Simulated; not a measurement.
Crystal: GaBi.

```xyz
2
Lattice="0.0000 2.9992 2.9992 2.9992 0.0000 2.9992 2.9992 2.9992 0.0000" Properties=species:S:1:pos:R:3 pbc="T T T"
Ga    0.0000    0.0000    0.0000
Bi    2.9992    2.9992    2.9992
```

The cell was built by a generator and needn't be a form met in nature.

```yaml
Program: an electronic-structure code
Task: relaxation of cell and atoms
Functional: BLYP
Potentials_or_basis: built-in PAW
Cutoff: "420 eV (not typed: the program's choice for these potentials)"
k_mesh: 8 × 8 × 8
Occupations: fermi-dirac, width 0.05 eV
Spin: no spin polarisation
```

At the start: volume 26.98 Å³/atom.

**Question.** Where does the relaxation end?

**Answer.** It ends after 5 steps and the volume is 29.40 Å³/atom (+9.0 %); space group Fm-3m (No. 225, to 0.05 Å).

The path:
```tsv
step	energy change (eV)	largest force (eV/Å)	volume (Å³)
1	0.0000	0.0000	53.96
2	-0.0499	0.0000	59.93
3	-0.0524	0.0000	58.99
4	-0.0525	0.0000	58.81
5	-0.0535	0.0000	58.81
```

Final structure:
```yaml
crystal:
  lattice:
    - [0.00000, 3.08649, 3.08649]
    - [3.08649, 0.00000, 3.08649]
    - [3.08649, 3.08649, 0.00000]
  atoms:
    - { symbol: Ga, position: [0.00000, 0.00000, 0.00000] }
    - { symbol: Bi, position: [0.50000, 0.50000, 0.50000] }
```

Caveat: the plane-wave basis is chosen anew once the cell has moved, so the energies of steps on either side of that aren't comparable; the PAW data sets come from PBE, with cores solved anew for the run's functional, which leaves a small shift of forces and pressure.

A run of the BLYP cell relaxation behind this (2 atoms in its input) took 5.3 s of wall time on 2 threads of Arm Neoverse V2, with a peak memory of 0.33 GiB. Launch command: `dft run input.yaml --threads 2 --pin off --max-ram 5632MiB --backend cpu --events-out ev --progress --plain --runs-dir out`. The host was shared, and the program was a development build.
